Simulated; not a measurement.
# Notes on HgSb2O6

```
CELL_PARAMETERS angstrom
4.99713 0.00000 0.00000
-2.49856 4.32764 0.00000
0.00000 0.00000 5.13632
ATOMIC_POSITIONS crystal
Hg 0.00000 0.00000 0.00000
Sb 0.33330 0.66670 0.50000
Sb 0.66670 0.33330 0.50000
O 0.38000 0.00000 0.29550
O 0.00000 0.38000 0.29550
O 0.62000 0.62000 0.29550
O 0.00000 0.62000 0.70450
O 0.62000 0.00000 0.70450
O 0.38000 0.38000 0.70450
```

Single point with r2SCAN, no spin polarisation. Cutoff 500 eV, PAW datasets, 6×6×5 Γ-centred k mesh, fermi-dirac filling (width 0.1 eV).

(1) How is the charge shared?

(2) What is the band gap?

(3) What do density and ELF say about some of the short contacts?

(4) Where is the largest force?

(5) Which orbitals make up the band edges?

(6) Is it stable against the elements?

(7) Is the cell too large or too small?

Origin: a known structure type with other elements, at an estimated volume, so it need not be a known compound. Caveats: an odd or shifted mesh can miss the band edges, so this level's true gap may be smaller; no spin-orbit coupling, which can shift this gap by tenths of an eV; atoms or cell far from equilibrium.

Answers

(1) Bader charges in e: Hg +1.26, Sb +3.25, O -1.29. In the mean Sb gives up most and O takes most.

(2) The gap on the k mesh is 2.13 eV; the mesh may miss the band edges, so the true gap of this level can be smaller.

(3) Sb–O at 1.88 Å: least valence density 0.99 e/Å³ and ELF 0.31 there. Hg–O at 2.43 Å: least valence density 0.32 e/Å³ and ELF 0.11 there. Both are smooth PAW fields, read partly inside the augmentation spheres.

(4) The largest is on O4 (and as large on other atoms): 3.52 eV/Å, components (-1.98, 0.00, -2.91). It makes 130° with the line to a nearest neighbour, Sb2 at 1.88 Å.

(5) Within 0.7 eV of the edges, the states project mainly on O p (86 %) below the gap and on Hg s (56 %) and O s (19 %) above it.

(6) -1.06 eV an atom against the elements' usual phases (free molecules for gases, crystals otherwise, with no correction for O₂ or N₂), so it is bound against them; other compounds may still compete. Relaxing would lower it.

(7) The pressure is 32.7 GPa (compression positive), so with the atoms held at these fractions the cell would first expand; the forces are large, so a full relaxation may end otherwise. The principal stresses 23.1, 37.5, 37.5 GPa differ, so its shape would change too.

The run behind this (9 atoms in its input) needed 85 s of wall time on one thread (processor not recorded). The program was a development build.
